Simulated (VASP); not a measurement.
Crystal: SnGeTe3.

```
Sn Ge Te
1.0
     2.07500    1.19800    9.66667
    -2.07500    1.19800    9.66667
     0.00000   -2.39600    9.66667
Sn Ge Te
1 1 3
Direct
  0.40000 0.40000 0.40000
  0.60000 0.60000 0.60000
  0.78800 0.78800 0.78800
  0.21200 0.21200 0.21200
  0.00000 0.00000 0.00000
```

The cell was built by a generator and needn't be a form met in nature.

```yaml
Program: VASP 6.6.1
Task: relaxation of cell and atoms
Functional: PBE
Potentials_or_basis: VASP PAW PBE potentials, release 64 (Sn_d, Ge_d, Te)
Cutoff: 520 eV
k_mesh: 4 × 4 × 4
Occupations: gaussian, width 0.15 eV
Spin: no spin polarisation
```

At the start: pressure 2.7 GPa; volume 28.84 Å³/atom.

How do energy, volume and symmetry change on relaxing?

Over 9 steps the energy falls by 35.3 meV/atom and the volume is 30.25 Å³/atom (+4.9 %); space group R3m (No. 160, to 0.05 Å).

The path:
```csv
step,energy change (eV),largest force (eV/Å),pressure (GPa),volume (Å³)
1,0.0000,1.0307,2.71,144.18
2,-0.1241,0.4336,-0.65,154.57
3,-0.1241,0.4308,-0.93,154.59
4,-0.1621,0.1721,-1.09,153.28
5,-0.1716,0.2428,-0.27,151.65
6,-0.1731,0.1457,-0.20,152.07
7,-0.1757,0.0677,0.39,151.13
8,-0.1756,0.0967,0.36,151.21
9,-0.1764,0.0744,0.00,151.23
```

Final structure:
```
CELL_PARAMETERS angstrom
2.14829 1.24032 9.45936
-2.14829 1.24032 9.45936
0.00000 -2.48063 9.45936
ATOMIC_POSITIONS crystal
Sn 0.39737 0.39737 0.39737
Ge 0.59801 0.59801 0.59801
Te 0.79036 0.79036 0.79036
Te 0.21418 0.21418 0.21418
Te 0.00008 0.00008 0.00008
```

Caveat: the k mesh is coarse (spacing up to 0.44 Å⁻¹), so the values aren't converged.

Timing: the PBE cell relaxation behind this (5 atoms in its input) took 5.9 min (wall time) on one MPI rank of Intel Xeon Platinum 8488C (Sapphire Rapids). Launch command: `mpirun -np 1 vasp_std > vasp.out`. The host was shared, so the time is rough.
